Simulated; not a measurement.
Magnetic orders of a InCo3N4 cell

Theory: DFT PBE, scalar-relativistic, plane waves, PAW. Cutoff 420 eV, Γ-centred meshes of about 0.25 Å⁻¹ or finer for metals and 0.3 Å⁻¹ for insulators (2π included), Gaussian smearing. Collinear spin where magnetic atoms keep a moment.

The cell below was relaxed from parallel moments. Cell and atoms were then relaxed again from each of the other starts listed; signs follow the order of the atoms, and wave vectors are in units of this cell's reciprocal vectors.

```
In Co N
1.0
     5.10000    0.00000    0.00000
     0.00000    5.10000    0.00000
     0.00000    0.00000    4.67967
In Co N
1 3 4
Direct
  0.00000 0.00000 0.00000
  0.50000 0.00000 0.00000
  0.00000 0.50000 0.00000
  0.50000 0.50000 0.00000
  0.00000 0.50000 0.37638
  0.50000 0.00000 0.62362
  0.00000 0.50000 0.62362
  0.50000 0.00000 0.37638
```

A. no spin polarisation
B. opposed moments in the cell: · ↑ ↓ ↑ · · · ·
C. parallel moments
D. opposed moments in the cell: · ↑ ↑ ↓ · · · ·

Task: Rank the orders by energy.

Result: B, C and D end in one state (ferromagnetic moments up to 2.0 μB), which is lowest, 122 meV/atom under the next.

| start | ends with | ΔE (meV/atom) | largest site moment (μB) | net moment (μB/atom) | V (Å³/atom) | gap on mesh (eV) | group |
| --- | --- | --- | --- | --- | --- | --- | --- |
| D | ferromagnetic | 0 | 2.04 | 0.31 | 15.21 | 0.00 | P4/mmm |
| C | ferromagnetic | 0 | 2.04 | 0.31 | 15.21 | 0.00 | P4/mmm |
| B | ferromagnetic | 0 | 2.04 | 0.31 | 15.21 | 0.00 | P4/mmm |
| A | no moments | 122 | 0.00 | 0.00 | 14.89 | 0.00 | P4/mmm |

Only these collinear orders were computed.

Time and hardware: 4 of the runs behind this (PBE cell relaxation; inputs of 8 atoms) took 2.2 to 5.5 min of wall time each, on one thread of Arm Neoverse V2. Launch command: `dft run input.yaml --threads 1 --pin off --max-ram 2560MiB --backend cpu --events-out ev --progress --plain --runs-dir out`. The hosts were shared, so the times are rough. The program was a development build.
